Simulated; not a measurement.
This run works on a generated trial structure, not on a known crystal.

Input and command of a plane-wave DFT calculation:

```yaml
crystal:
  lattice:
    - [-2.3269074718, 2.3269074718, 7.2361516115]
    - [2.3269074718, -2.3269074718, 7.2361516115]
    - [2.3269074718, 2.3269074718, -7.2361516115]
  atoms:
    - { symbol: Ba, position: [0.5, 0.5, 0.0] }
    - { symbol: Ba, position: [0.25, 0.75, 0.5] }
    - { symbol: Ge, position: [0.8338310268, 0.3338310268, 0.5] }
    - { symbol: Ge, position: [0.0838310268, 0.0838310268, 0.0] }
    - { symbol: Ge, position: [0.6661689732, 0.1661689732, 0.5] }
    - { symbol: Ge, position: [0.9161689732, 0.9161689732, 0.0] }
basis:
  ecutwfc: 420
kpoints:
  mp_grid: { grid: [10, 10, 10] }
hamiltonian:
  xc: pbe
scf:
  occupations: { method: gaussian, width: 0.1 }
output:
  forces: true
  stress: true
  eigenvalues: true
relax:
  adjacent_minimum: "off"
  f_tol: 0.01
  max_steps: 30
  cell: { stress_tol: 0.1, fix: [volume] }
```

```bash
dft run input.yaml --threads 1 --pin off --max-ram 2560MiB --backend cpu --events-out ev --progress --plain --runs-dir out
```

Processor: Intel(R) Xeon(R) Platinum 8488C (Sapphire Rapids), 1 thread, on a host shared with other jobs.

How long does it run, and how much memory does it take?

About 2.3 min, peak memory 0.78 GiB. It solves 46 bands at 102 k points (after reduction by symmetry) with about 3097 plane waves, in 21 SCF iterations over 4 ionic steps.
